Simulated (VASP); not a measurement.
# SnTe: energy along a vibration (SMASS = -2)

SnTe, R3m (no. 160), 2 atoms in the cell. PBE, energy along a line of displacements; PAW potentials Te, Sn (PBE set).

Space group without the displacement: Pm-3m (no. 221); Mode: optical mode at Gamma along [111]; Step along the mode (Å): 0.01.

## Input

INCAR:
```
SYSTEM = SnTe
GGA = PE ; PREC = Accurate
ENCUT = 300 ; EDIFF = 1E-7
ALGO = Normal ; LREAL = .FALSE.
LASPH = .TRUE. ; ISMEAR = 0
SIGMA = 0.03 ; ISYM = 0
LWAVE = .FALSE. ; LCHARG = .FALSE.
IBRION = 0 ; SMASS = -2
POTIM = 1 ; NSW = 9
NELMIN = 4 ; IWAVPR = 11
KPAR = 2
```

KPOINTS:
```
Automatic mesh
0
Gamma
  6 6 6
  0 0 0
```

POSCAR:
```
SnTe
1.0
    3.9047000000      0.0000000000      0.0000000000
    0.0000000000      3.9047000000      0.0000000000
    0.0000000000      0.0000000000      3.9047000000
Te Sn
1 1
Direct
    0.4971495269      0.4971495269      0.4971495269
    0.0030639405      0.0030639405      0.0030639405

    0.0027825606   0.0027825606   0.0027825606
   -0.0029909421  -0.0029909421  -0.0029909421
```

Commands:
```
cat potpaw_PBE.64/Te/POTCAR potpaw_PBE.64/Sn/POTCAR > POTCAR
mpirun -np 2 vasp_std > vasp.out
```

## Result

- Harmonic frequency (THz, negative if unstable): -2.28
- Force constant (eV/Å²): -1.31
- Cubic term (eV/Å³): 0.0
- Quartic term (eV/Å⁴): -15

Energy along the mode:

| Displacement (Å) | Energy (meV) |
|---|---|
| -0.040 | 0.000 |
| -0.030 | 0.484 |
| -0.020 | 0.822 |
| -0.010 | 1.020 |
| 0.000 | 1.085 |
| 0.010 | 1.020 |
| 0.020 | 0.822 |
| 0.030 | 0.484 |
| 0.040 | 0.000 |

OSZICAR:
```
N       E                     dE             d eps       ncg     rms          rms(c)
DAV:   1     0.163959770308E+02    0.16396E+02   -0.27970E+03  2024   0.543E+02
DAV:   2    -0.643157064049E+01   -0.22828E+02   -0.22079E+02  3094   0.864E+01
DAV:   3    -0.716974783562E+01   -0.73818E+00   -0.73275E+00  2331   0.176E+01
DAV:   4    -0.717606304568E+01   -0.63152E-02   -0.63069E-02  2515   0.191E+00
DAV:   5    -0.717614030155E+01   -0.77256E-04   -0.77253E-04  2240   0.183E-01    0.439E+00
DAV:   6    -0.708462960929E+01    0.91511E-01   -0.31430E-01  2164   0.213E+00    0.271E+00
DAV:   7    -0.708121840956E+01    0.34112E-02   -0.47161E-02  2325   0.104E+00    0.104E+00
DAV:   8    -0.708104798360E+01    0.17043E-03   -0.35141E-03  2085   0.375E-01    0.657E-02
DAV:   9    -0.708109849210E+01   -0.50509E-04   -0.10851E-04  2319   0.764E-02    0.347E-02
DAV:  10    -0.708111417485E+01   -0.15683E-04   -0.11900E-05  2167   0.278E-02    0.161E-02
DAV:  11    -0.708111336610E+01    0.80875E-06   -0.17958E-06  2120   0.903E-03    0.143E-03
DAV:  12    -0.708111326483E+01    0.10127E-06   -0.60280E-08  1182   0.178E-03    0.982E-04
[... left out ...]
      8 T=  2465. E= -.67619417E+01 F= -.70806290E+01 E0= -.70801380E+01  EK= 0.31869E+00 SP= 0.00E+00 SK= 0.00E+00
[... last step whole ...]
       N       E                     dE             d eps       ncg     rms          rms(c)
DAV:   1    -0.708106829281E+01   -0.43926E-03   -0.18634E-02  2205   0.738E-01    0.302E-02
DAV:   2    -0.708111373138E+01   -0.45439E-04   -0.47621E-04  2132   0.156E-01    0.124E-02
DAV:   3    -0.708111296113E+01    0.77025E-06   -0.74868E-06  2468   0.195E-02    0.795E-03
DAV:   4    -0.708111318371E+01   -0.22259E-06   -0.14301E-06  2231   0.770E-03    0.277E-03
DAV:   5    -0.708111318320E+01    0.51568E-09   -0.18828E-07  1522   0.276E-03
      9 T=  2465. E= -.67624259E+01 F= -.70811132E+01 E0= -.70806544E+01  EK= 0.31869E+00 SP= 0.00E+00 SK= 0.00E+00
```

VASP 6.6.1 took 39 s on 2 cores (AMD EPYC 7R43 (Zen 3)), a shared host.
